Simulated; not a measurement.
Pressure against volume: TlBr

```
Tl Br
1.0
     0.00000    3.38740    3.38740
     3.38740    0.00000    3.38740
     3.38740    3.38740    0.00000
Tl Br
1 1
Direct
  0.00000 0.00000 0.00000
  0.50000 0.50000 0.50000
```

The conventional cell has a = 6.775 Å, b = 6.775 Å, c = 6.775 Å, α = 90.00°, β = 90.00°, γ = 90.00°. Around Tl (atom 1) lie 6 Br at 3.39 Å. Br (atom 2) is surrounded by 6 Tl at 3.39 Å.

The structure comes from a relaxation in the same program, started in the rocksalt type, and has space group Fm-3m. Whether it is a known phase or the ground state wasn't checked.

No spin–orbit coupling, which matters for the heavy atoms here.

All numbers are computed: DFT, PBE, all-electron LAPW, scalar-relativistic; DFT, PBE, PAW with the program's default frozen-core files, scalar-relativistic.

For LAPW: a Γ-centred 12×12×12 k mesh, Fermi–Dirac smearing of 0.05 eV, basis error target 1 meV/atom, no spin polarisation. PAW takes a cutoff of 420 eV at this cell. The runs share mesh, smearing and spin set-up. Plane-wave (PAW) pressures include the program's estimate of the Pulay term.

The cell above is scaled evenly, with fractional coordinates and shape held.

| V/V(cell) | V (Å³/atom) | P, LAPW (GPa) | P, PAW (GPa) | gap on the k mesh, LAPW (eV) | free energy over the lowest listed, PAW (meV/atom) |
| --- | --- | --- | --- | --- | --- |
| 0.9600 | 37.314 | 0.73 | 0.73 | 2.17 | 3.4 |
| 0.9800 | 38.091 | 0.34 | 0.34 | 2.24 | 0.8 |
| 1.0000 | 38.869 | 0.00 | 0.00 | 2.30 | 0.0 |
| 1.0200 | 39.646 | -0.30 | -0.30 | 2.36 | 0.8 |
| 1.0400 | 40.423 | ? | ? | ? | ? |

Fill in the row V/V(cell) = 1.0400.

P, LAPW (GPa) = -0.57, P, PAW (GPa) = -0.57, gap on the k mesh, LAPW (eV) = 2.42, free energy over the lowest listed, PAW (meV/atom) = 2.9.

What do Birch–Murnaghan fits to the pressures give?

LAPW: V0 = 38.87 Å³/atom, B0 = 16 GPa, B0′ = 5.0; PAW: V0 = 38.87 Å³/atom, B0 = 16 GPa, B0′ = 5.0.

PAW's V0 lies -0.02 % from the all-electron value and its B0 0.0 %. Symmetry fixes shape and coordinates here, so this is the relaxed modulus.

Timing: 10 timed runs behind this (inputs of 2 atoms) took 3.8 to 21 s of wall time each (median 11 s), on one thread (processor not recorded). Launch command: `dft run input.yaml --threads 1 --pin off --max-ram 2048MiB --backend cpu --events-out ev --progress --plain --runs-dir out`. The program was a development build.
